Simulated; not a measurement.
Relaxed sheet of Gd$_{2}$CCl$_{2}$:

```xyz
5
Lattice="3.7344 0.0000 0.0000 -1.8672 3.2341 0.0000 0.0000 0.0000 36.7943" Properties=species:S:1:pos:R:3 pbc="T T F"
Gd    0.0000    2.1561   18.3695
Gd    1.8672    1.0780   15.6305
C     0.0000    0.0000   17.0000
Cl    1.8672    1.0780   20.1296
Cl    0.0000    2.1561   13.8704
```

All numbers below come from DFT PBE+D3(BJ), scalar-relativistic, plane waves, PAW. Cutoff 420 eV; k points 12×12×1 on the computed 5-atom cell (Γ-centred); Gaussian smearing, width 0.02 eV; collinear spin with starting moments 7.6 7.6 -0.1 0.0 0.0 μB. The sheet is isolated along c (Coulomb cut-off).

Atoms relax at each strain; gaps are the least on the k mesh and, where one was run, the band path; stress is positive in compression. Unstrained, the thickness is 6.259 Å; its gap was read on the k mesh alone and doesn't compare with the rows, so it is left out.

Question: How does it respond to biaxial strain?

Answer: 
```json
{"strain (%)": "-4", "ΔE (meV/cell)": "177.0", "σxx (N/m)": "6.35", "σyy (N/m)": "6.35", "gap": "0.15 eV", "thickness (Å)": "6.445"}
{"strain (%)": "-2", "ΔE (meV/cell)": "42.7", "σxx (N/m)": "2.94", "σyy (N/m)": "2.94", "gap": "0.34 eV", "thickness (Å)": "6.354"}
{"strain (%)": "+2", "ΔE (meV/cell)": "39.7", "σxx (N/m)": "-2.53", "σyy (N/m)": "-2.53", "gap": "0.63 eV", "thickness (Å)": "6.165"}
{"strain (%)": "+4", "ΔE (meV/cell)": "153.1", "σxx (N/m)": "-4.69", "σyy (N/m)": "-4.69", "gap": "0.74 eV", "thickness (Å)": "6.071"}
{"strain (%)": "+7", "ΔE (meV/cell)": "442.8", "σxx (N/m)": "-7.32", "σyy (N/m)": "-7.32", "gap": "0.78 eV", "thickness (Å)": "5.930"}
```

The state reached may not be the lowest one. Spin-orbit coupling is left out, which matters for the bands of heavy elements. Without a Hubbard U the f levels lie too near the Fermi level, so gaps, band edges and the localisation of f electrons are unreliable. The sheet is a generated trial structure of the M2XT2 type, which may not exist. Gaps are read on the k points sampled, so a band crossing between them can be missed. Semilocal functionals without U can misjudge the magnetic state of such a slab.

The stresses at ±2 % give slopes of 137 (xx) and 137 N/m (yy), which are C11 + C12 and C22 + C12 of the sheet. The energy agrees: (ΔE₊ + ΔE₋)/(ε²·A) with A = 12.08 Å² is 273 N/m, against their sum of 273 N/m.

Wall times with 5 atoms in the input, where recorded: PBE+D3(BJ) relaxation (5 runs), 49 to 89 s each; PBE+D3(BJ) cell relaxation, 73 s. They ran on 4 threads of Arm Neoverse V2. Launch command: `dft run input.yaml --threads 4 --pin off --max-ram 10240MiB --backend cpu --events-out ev --progress --plain --runs-dir out`. Each time covers all that its run computed. The hosts were shared with other jobs. The program was a development build.
